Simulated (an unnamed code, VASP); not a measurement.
# Cross-check of GeF2 between VASP and the unnamed code, part 3 of 3

Aim: how closely do two programs agree when they are given the same cell, functional and k mesh? The cell is generated by rule, not measured, and may not be a known phase. The cell is taken from a series of runs on this material, whose earlier steps may have relaxed, scaled, displaced or heated it; both programs get it as it stands.

VASP 6.6.1 and the unnamed code.

So far: The structure; VASP: zone-centre phonons, PBE.

The structure was built from a prototype and need not be the compound's stable phase.

### 3. The unnamed code: zone-centre phonons, PBE

Level of this step: the unnamed code beside VASP: Kohn-Sham DFT, plane waves, PBE (unnamed code).

The unnamed code runs on its default PAW (the set named soft_2) files.

The same cell, functional and mesh now go to the unnamed code, which takes its cutoff from its data sets.

The input, input.yaml:

```yaml
crystal:
  lattice:
    - [5.2390464767, 0.0, 0.0]
    - [0.0, 5.2390464767, 0.0]
    - [0.0, 0.0, 3.5488479333]
  atoms:
    - { symbol: Ge, position: [0.0, 0.0, 0.0] }
    - { symbol: Ge, position: [0.5, 0.5, 0.5] }
    - { symbol: F, position: [0.3030272295, 0.3030272295, 0.0] }
    - { symbol: F, position: [0.6969727705, 0.6969727705, 0.0] }
    - { symbol: F, position: [0.8030272295, 0.1969727705, 0.5] }
    - { symbol: F, position: [0.1969727705, 0.8030272295, 0.5] }
kpoints:
  mp_grid: { grid: [4, 4, 8] }
hamiltonian:
  xc: pbe
scf:
  occupations: { method: fixed }
output:
  eigenvalues: true
phonons:
  method: dfpt
  qmesh: [2, 2, 4]
  temperatures: { t_max: 1000, t_step: 50 }
  qpath:
    path:
      - [[0.0, 0.0, 0.0], [0.0, 0.5, 0.0], [0.5, 0.5, 0.0], [0.0, 0.0, 0.0], [0.0, 0.0, 0.5], [0.0, 0.5, 0.5], [0.5, 0.5, 0.5], [0.0, 0.0, 0.5]]
      - [[0.0, 0.5, 0.0], [0.0, 0.5, 0.5]]
      - [[0.5, 0.5, 0.0], [0.5, 0.5, 0.5]]
    npoints: 10
  non_analytic_term:
    high_frequency_dielectric_tensor: [[3.6297, 0.0, 0.0], [0.0, 3.6297, 0.0], [0.0, 0.0, 3.6879]]
    born_effective_charges:
      - { species: Ge, tensor: [[3.208, 0.597, 0.0], [0.597, 3.208, 0.0], [0.0, 0.0, 3.7421]] }
      - { species: Ge, tensor: [[3.208, -0.597, 0.0], [-0.597, 3.208, 0.0], [0.0, 0.0, 3.7421]] }
      - { species: F, tensor: [[-1.604, -1.2559, 0.0], [-1.2559, -1.604, 0.0], [0.0, 0.0, -1.871]] }
      - { species: F, tensor: [[-1.604, -1.2559, 0.0], [-1.2559, -1.604, 0.0], [0.0, 0.0, -1.871]] }
      - { species: F, tensor: [[-1.604, 1.2559, 0.0], [1.2559, -1.604, 0.0], [0.0, 0.0, -1.871]] }
      - { species: F, tensor: [[-1.604, 1.2559, 0.0], [1.2559, -1.604, 0.0], [0.0, 0.0, -1.871]] }
    source: "zone-centre run at this cell"
```

Command:

```console
dft run input.yaml --threads 8 --pin off --max-ram 14336MiB --backend cpu --events-out ev --progress --plain --runs-dir out
```

Numbers of over 12 decimals in the logs are rounded to 6 here.

What it wrote:

```text
Warning: phonons: the dynamical matrix that this run interpolates holds no multipole term above the dipole-dipole one, and a site of this crystal is no centre of inversion, so its interpolated transverse optical and acoustic branches and sound speeds can stay off near Gamma, and the density of states and the thermodynamics with them. What a run solves at a wave vector of phonons.qpoints, Gamma apart, where the deck admits one, is free of this, and under fd what a larger phonons.supercell samples
Engine: dft, aarch64-unknown-linux-gnu
Pseudopotentials: kind: paw
Pseudopotential: Ge, paw, valence charge 14, recommended cutoff 420 eV (normal), Ge.paw
Pseudopotential: F, paw, valence charge 7, recommended cutoff 420 eV (normal), F.paw
Functional definition: PBE
  parameter kappa = 0.804
  parameter beta = 0.066725
  exchange = pbe_x(kappa = kappa, mu = beta*pi^2/3)
  correlation = pbe_c(beta = beta)
Crystal: 6 atoms, lattice volume = 97.407 Å³
Basis set: ecut = 420 eV, 1915 PW (Γ), exchange–correlation on 72×72×48 points (8 copies of the dense FFT grid, shifted against one another)
Bands: 34, of which v1, the nominal top of the filled ones, is band 28 counted from 1 (27 counted from 0)
Symmetry: 16 space group operations
k-points: 30 of 128
Non-local potential: Ge, projectors of the file, l = 0: 2, l = 1: 2, l = 2: 3, l = 3: 1
Non-local potential: F, projectors of the file, l = 0: 2, l = 1: 2, l = 2: 1
PAW form: soft (Blöchl's): semilocal exchange-correlation on the pseudo side does not see the compensation charge
PAW one-centre angular grid: Ge, 590 points (default); XC on 64 Gauss nodes
PAW one-centre angular grid: F, 110 points (default); XC on 64 Gauss nodes
Initial density: superposition of atomic densities (neutral atoms: chi_scale 0, normalization atom), corrected by the library's trained network
Initial wavefunctions: pseudopotential atomic-orbital guess
Functional: x = pbe(κ = 0.804, μ = 0.219515), c = pbe(β = 0.066725)
SCF iter   1: F=—  HF=-11823.999544 eV  |F-HF|=—  |Δ(HF+E_count)|=         —  Δρ=2.88e-3  dr2=2.74e-3  ethr=1.77e-3  ⟨swp⟩=4.0  Hψ=3561  notcnv=0  defer=87
preconditioner: auto → Resta (q_TF=auto, 2.488 Å⁻¹)  ε∞=3.2  [insulator: Δε(μ)=3.017 eV  Ē_g=19.014 eV  n_scr=30 (ndim 8)  ℏωp=28.2 eV  f_vac=0.196  ε∞_Penn≈3.2]
SCF iter   2: F=—  HF=-11823.999345 eV  |F-HF|=—  |Δ(HF+E_count)|=   1.99e-4  Δρ=1.48e-3  dr2=5.01e-4  ethr=4.89e-6  ⟨swp⟩=2.0  Hψ=2161  notcnv=0  defer=119
SCF iter   3: F=—  HF=-11823.999605 eV  |F-HF|=—  |Δ(HF+E_count)|=   2.60e-4  Δρ=6.56e-4  dr2=1.28e-4  ethr=8.94e-7  ⟨swp⟩=2.0  Hψ=1841  notcnv=0  defer=114
SCF iter   4: F=—  HF=-11823.999771 eV  |F-HF|=—  |Δ(HF+E_count)|=   1.66e-4  Δρ=8.16e-5  dr2=5.20e-6  ethr=2.28e-7  ⟨swp⟩=2.0  Hψ=1447  notcnv=0  defer=112
SCF iter   5: F=—  HF=-11823.999784 eV  |F-HF|=—  |Δ(HF+E_count)|=   1.29e-5  Δρ=5.17e-5  dr2=1.53e-6  ethr=9.29e-9  ⟨swp⟩=2.0  Hψ=1809  notcnv=0  defer=51
SCF iter   6: F=—  HF=-11823.999782 eV  |F-HF|=—  |Δ(HF+E_count)|=   1.55e-6  Δρ=1.40e-5  dr2=1.94e-7  ethr=2.73e-9  ⟨swp⟩=2.0  Hψ=1809  notcnv=0  defer=51
SCF iter   7: F=—  HF=-11823.999783 eV  |F-HF|=—  |Δ(HF+E_count)|=   1.29e-7  Δρ=4.76e-6  dr2=1.50e-8  ethr=3.46e-10  ⟨swp⟩=2.0  Hψ=1809  notcnv=0  defer=51
SCF iter   8: F=—  HF=-11823.999783 eV  |F-HF|=—  |Δ(HF+E_count)|=   4.33e-9  Δρ=5.69e-7  dr2=2.99e-10  ethr=2.67e-11  ⟨swp⟩=2.0  Hψ=1809  notcnv=0  defer=51
SCF iter   9: F=-11823.999783 eV  HF=-11823.999783 eV  |F-HF|=0.00e0  |Δ(HF+E_count)|=  3.27e-10  Δρ=6.18e-8  dr2=3.13e-12  ethr=1.00e-12  ⟨swp⟩=8.9  Hψ=6106  notcnv=0
SCF 1 converged in 9 iterations: F = -11823.999783 eV  dr2 = 3.13e-12
  greatest PAW one-centre occupation: 0.999 electrons in one spin orbital (limit 2), on the Ge atom at site 0 (counted from 0), in its partial waves of l = 2
NSCF: frozen V_eff on 30 k-points
NSCF: frozen V_eff on 50 k-points
DFPT response loops at q = (0, 0, 0) (fractional): preconditioner auto → none (the input reference at scf.mixing.eps_inf says where Resta's filter doesn't serve); β = 0.50; Broyden in place of MSR1
NSCF: frozen V_eff on 160 k-points
DFPT response loops at q = (0, 0, 0.25) (fractional): mixed as the last ones told, above
NSCF: frozen V_eff on 100 k-points
DFPT response loops at q = (0, 0, -0.5) (fractional): mixed as the last ones told, above
NSCF: frozen V_eff on 100 k-points
DFPT response loops at q = (0, -0.5, 0) (fractional): mixed as the last ones told, above
NSCF: frozen V_eff on 160 k-points
DFPT response loops at q = (0, -0.5, 0.25) (fractional): mixed as the last ones told, above
NSCF: frozen V_eff on 100 k-points
DFPT response loops at q = (0, -0.5, -0.5) (fractional): mixed as the last ones told, above
NSCF: frozen V_eff on 100 k-points
DFPT response loops at q = (-0.5, -0.5, 0) (fractional): mixed as the last ones told, above
NSCF: frozen V_eff on 160 k-points
DFPT response loops at q = (-0.5, -0.5, 0.25) (fractional): mixed as the last ones told, above
NSCF: frozen V_eff on 100 k-points
DFPT response loops at q = (-0.5, -0.5, -0.5) (fractional): mixed as the last ones told, above
SCF converged after 9 iterations
Free energy (F): -11823.999783 eV
Harris-Foulkes:  -11823.999783 eV  (|F-HF|=0.00e0)
Internal energy: -11823.999783 eV  (E = F + TS)
E sigma→0 (E₀):  -11823.999783 eV
Fermi energy:    3.679640 eV
--- Per-component energies (eV) ---
  E_band       = -569.699934
  E_kinetic    = 1037.305452
  E_local      = -7550.890682  (includes V_loc(G=0)·N_el)
  E_nonlocal   = 1114.553237
  E_hartree    = 3109.363694
  E_xc         = -468.051776
  E_vxc        = -534.149232  (∫ρ·V_xc dr)
  E_paw        = -4822.533026  (= ΣΔE_a)
  E_vpaw       = -855.255109  (= ΣTr[D̂ρ^β])
  E_aug_tail   = 0.008984  (compensation charges beyond the density's cutoff)
  E_ewald      = -4243.755665
  E_smearing   = -0.000000  (= −TS)
  E_closure    = 0.000000  (closes the sum)
  Σ components = -11823.999783   (vs F -11823.999783, Δ=0.00e0)
--- Band table (eV; the first three rows and the last of 30) ---
  k-point 0: bands = [... 24 lower, 0.5357, 0.5357, 0.8124, 3.5855, 6.6807, 6.6807, 9.3442, 9.8682, ... 2 higher]
  k-point 1: bands = [... 24 lower, 0.5177, 0.5797, 0.7730, 3.6408, 6.9965, 6.9965, 8.9662, 9.8610, ... 2 higher]
  k-point 2: bands = [... 24 lower, 0.4537, 0.6556, 1.4938, 3.6796, 7.7614, 7.7614, 8.3885, 9.5842, ... 2 higher]
  k-point 29: bands = [... 24 lower, 0.4925, 0.4925, 2.4900, 2.4900, 8.5352, 8.5352, 8.8052, 8.8052, ... 2 higher]
--- Phonons (Γ-DFPT): 4 representative perturbations + reference (Σ response iterations 14) ---
  ASR residual: 3.413e-5 → 0.000e0 eV/Å²; symmetrization residual: 9.301e-6 eV/Å²
  ASR residual per site (eV/Å²): 3.41e-5 3.41e-5 9.50e-6 9.50e-6 9.50e-6 9.50e-6
  Γ frequencies (cm⁻¹): -192.42 -176.62 -176.62 -116.67 0.00 0.00 0.00 61.73 91.75 120.87 120.87 174.77 176.47 176.47 202.92 202.92 244.11 372.23
--- Phonons (arbitrary-q DFPT): 9 irreducible q on the 2×2×4 mesh ---
  q = [0.0000, 0.0000, 0.0000] (star 1, of the zone-centre solve; hermiticity 3.72e-6, symmetrization 4.53e-12): -192.42 -176.62 -176.62 -116.67 -0.00 -0.00 -0.00 61.73 91.75 120.87 120.87 174.77 176.47 176.47 202.92 202.92 244.11 372.23
  q = [0.0000, 0.0000, 0.2500] (star 2, 4 solved perturbations in 272 linear systems a pass and spin channel, the states on 80 of 128 k-point pairs; hermiticity 4.39e-7, symmetrization 5.04e-13): -181.76 -181.76 -124.83 49.86 49.86 86.38 109.45 109.45 120.74 126.00 126.00 155.98 162.18 175.33 175.33 212.39 349.73 360.94
  q = [0.0000, 0.0000, -0.5000] (star 1, 4 solved perturbations in 170 linear systems a pass and spin channel, the states on 50 of 128 k-point pairs; hermiticity 3.80e-7, symmetrization 3.26e-8): -190.42 -190.42 -72.72 -72.72 85.37 85.37 121.30 121.30 124.73 124.73 128.73 128.73 129.31 129.31 201.23 201.23 331.32 331.32
  q = [0.0000, -0.5000, 0.0000] (star 2, 6 solved perturbations on 50 of 128 k-point pairs; hermiticity 9.76e-6, symmetrization 4.88e-6): -157.14 -157.14 37.24 37.24 63.25 63.25 107.33 107.33 134.45 134.45 165.51 165.51 177.07 177.07 181.63 181.63 370.38 370.38
  q = [0.0000, -0.5000, 0.2500] (star 4, 6 solved perturbations on 80 of 128 k-point pairs; hermiticity 1.78e-5, symmetrization 8.89e-6): -187.87 -187.87 -60.93 -60.93 74.59 74.59 90.28 90.28 125.22 125.22 141.12 141.12 182.01 182.01 192.55 192.55 345.32 345.32
  q = [0.0000, -0.5000, -0.5000] (star 2, 6 solved perturbations on 50 of 128 k-point pairs; hermiticity 8.91e-6, symmetrization 4.43e-6): -216.29 -216.29 -180.62 -180.62 72.42 72.42 100.44 100.44 119.43 119.43 122.21 122.21 196.45 196.45 231.02 231.02 317.65 317.65
  q = [-0.5000, -0.5000, 0.0000] (star 1, 4 solved perturbations in 170 linear systems a pass and spin channel, the states on 50 of 128 k-point pairs; hermiticity 8.09e-6, symmetrization 3.95e-6): -169.16 -169.16 -162.13 -162.13 41.03 41.03 71.59 71.59 96.57 96.57 110.13 110.13 178.19 178.19 237.86 237.86 352.77 352.77
  q = [-0.5000, -0.5000, 0.2500] (star 2, 4 solved perturbations in 272 linear systems a pass and spin channel, the states on 80 of 128 k-point pairs; hermiticity 1.11e-5, symmetrization 7.28e-6): -173.44 -173.44 57.63 57.63 74.58 74.58 97.26 97.26 109.67 109.67 124.95 124.95 147.55 147.55 206.29 206.29 329.54 329.54
  q = [-0.5000, -0.5000, -0.5000] (star 1, 4 solved perturbations in 170 linear systems a pass and spin channel, the states on 50 of 128 k-point pairs; hermiticity 6.17e-6, symmetrization 3.07e-6): -181.42 -181.42 -59.84 -59.84 61.23 61.23 109.14 109.14 140.01 140.01 147.82 147.82 156.21 156.21 199.33 199.33 301.79 301.79
  sum rule: each row above includes the acoustic sum rule's correction from the zone centre's row sums; it moved no ω² by more than (0.45 cm⁻¹)²
  mesh force constants: q→R imaginary residual 1.41e-17; ASR residual 3.413e-5 → 0.000e0 eV/Å²; symmetrization residual 2.808e-15 eV/Å²
  interpolated dispersion: 94 rows × 18 modes
  density of states and harmonic sums: on the 12×12×20 q-mesh, interpolated from the force constants of a 2×2×4 supercell (with the dipole–dipole term of supplied tensors)
  largest difference from the sums on the solved wave vectors: F 5.57e-3 eV, S 6.76e-6 and C_V 2.65e-6 eV/K
  zero-point energy: 0.142758 eV/cell   skipped modes (ω ≤ 0): 1092, of them read as no rigid motion or as one in doubt: 1089 (3.553e0 modes/cell left out, lowest -216.29 cm⁻¹)   left out of the sums: 1.97e-1 of the cell's modes: C_V's classical limit lies that fraction below 3 k_B per atom; for a crystal, a wire or a layer, F and S can be off by more, and a phonons.interpolated_qmesh denser along its periods is the remedy for the sampling
```

Run time: 1.9 min. Hardware: 8 threads of Arm Neoverse V2, shared host; peak memory 1.1 GiB.

Reading the cycles: dr2 is the Hartree energy of the density residual (eV), the measure of convergence; HF is the Harris–Foulkes estimate of the energy, which meets the free energy F at convergence.

### 4. Side by side

Known differences besides the potentials themselves: fixed occupations in the unnamed code, narrow Gaussian smearing in VASP; VASP's run holds the zone centre alone; the cutoff is 420 eV in the unnamed code and 600 eV in VASP. Total energies have different zeros and are not compared.

The two programs side by side:

```
                                                   quantity  unnamed   VASP  difference
     optical mode 1 (imaginary, printed as negative) (cm⁻¹)  -192.4  -185.9        -6.5
optical mode 2 to 3 (imaginary, printed as negative) (cm⁻¹)  -176.6  -167.7        -9.0
     optical mode 4 (imaginary, printed as negative) (cm⁻¹)  -116.7  -104.2       -12.5
                                      optical mode 5 (cm⁻¹)    61.7    56.6     +8.97 %
                                      optical mode 6 (cm⁻¹)    91.8    92.2     -0.51 %
                                 optical mode 7 to 8 (cm⁻¹)   120.9   120.6     +0.23 %
                                      optical mode 9 (cm⁻¹)   174.8   174.0     +0.47 %
                               optical mode 10 to 11 (cm⁻¹)   176.5   180.2     -2.05 %
                               optical mode 12 to 13 (cm⁻¹)   202.9   203.3     -0.17 %
                                     optical mode 14 (cm⁻¹)   244.1   247.9     -1.52 %
                                     optical mode 15 (cm⁻¹)   372.2   363.1     +2.51 %
```

Modes are paired by rising frequency, not by their patterns, so a pair may set unlike modes beside each other; they are those without the splitting of longitudinal modes.

### 5. Outcome

```json
{"r.m.s. difference of the optical zone-centre modes, each program's sorted by frequency (zone-centre phonons, PBE)": "5.8 cm⁻¹", "difference in optical mode 5 (zone-centre phonons, PBE)": "+9.0 %"}
```

**Reading.** The r.m.s. difference of the optical zone-centre modes, each program's sorted by frequency is 5.8 cm⁻¹ (zone-centre phonons, PBE). Among the rows given in per cent, the largest difference of the zone-centre phonons, PBE pair is in optical mode 5, +9.0 %. What causes the difference of the zone-centre phonons, PBE pair stays open here. How closely two codes agree says nothing of how well the functional describes the real material.

[Lines on the potential files, build, host, timing and source positions are cut from VASP's logs without a mark.]

[Logs are printed without paths, hosts, clocks, repeated set-up lines and the standing remarks that a program may print on its own settings, such as how far it seeks lower states.]

[Hosts, paths, dates, database ids (printed as entryN), source tags and the programs' standing remarks are cut or masked in the printed files.]

[VASP runs that did not converge can be left out without a line of their own.]
